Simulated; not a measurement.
Level of theory: DFT PBE, scalar-relativistic, plane waves, PAW. Settings: cutoff 420 eV, Γ-centred meshes spaced at most about 0.3 Å⁻¹, and about 0.25 Å⁻¹ or finer for metals (2π included), Gaussian smearing. No spin polarisation.

Each guess is relaxed in cell and atoms at zero pressure, on a coarse mesh first where it starts far from rest and then on a converged one. The steps can't lower the symmetry of the start, but it can rise. Energies are static (0 K, no zero-point motion).

Two unrelaxed guesses for Ge2Bi2S:

A.

```
CELL_PARAMETERS angstrom
-2.19015 2.19015 6.77581
2.19015 -2.19015 6.77581
2.19015 2.19015 -6.77581
ATOMIC_POSITIONS crystal
Ge 0.85929 0.85929 0.00000
Ge 0.14071 0.14071 0.00000
Bi 0.65472 0.65472 0.00000
Bi 0.34528 0.34528 0.00000
S 0.00000 0.00000 0.00000
```

B.

```
CELL_PARAMETERS angstrom
4.09555 0.00000 0.00000
-2.04778 3.54685 0.00000
0.00000 0.00000 8.88129
ATOMIC_POSITIONS crystal
Ge 0.00000 0.00000 0.13517
Ge 0.00000 0.00000 0.86483
Bi 0.33333 0.66667 0.93490
Bi 0.66667 0.33333 0.06510
S 0.00000 0.00000 0.50000
```

Question: Do they relax into the same structure? If not, which is lower?

Answer: No. B ends lower, by 55 meV/atom. A: I4/mmm at 26.0 Å³/atom → I4/mmm at 25.1 Å³/atom; B: P-3m1 at 25.8 Å³/atom → P-3m1 at 32.8 Å³/atom. Counting Bi or Ge atoms around S (for each partner element, those within 1.25 times its shortest distance or 1.15 times the sum of covalent radii, where it is the nearest in units of that sum or under 1.3), the end of A and the end of B both have S 2. End of A. Conventional cell: a = 4.095 Å, c = 14.979 Å. Ge is surrounded by 1 S at 2.63 Å and 5 Bi at 3.01–3.05 Å; Bi is surrounded by 5 Ge at 3.01–3.05 Å, 4 S at 3.42 Å and 1 Bi at 3.62 Å; around S lie 2 Ge at 2.63 Å and 8 Bi at 3.42 Å. End of B. Conventional cell: a = 4.521 Å, c = 9.257 Å. Around Ge lie 1 S at 2.24 Å and 3 Bi at 2.88 Å; around Bi lie 3 Ge at 2.88 Å and 3 Bi at 3.52 Å; around S lie 2 Ge at 2.24 Å.

Ends held by symmetry can be saddle points. Neither end is the lowest form computed: that has space group Cmc2_1 (No. 36) and lies 167 meV/atom below the better end. Even the lowest of the cells shown lies +0.18 eV/atom against the elements. Spin–orbit coupling, which can matter for Bi, is left out. Some candidate types were left out of the draw beforehand, so a known form may be missing.
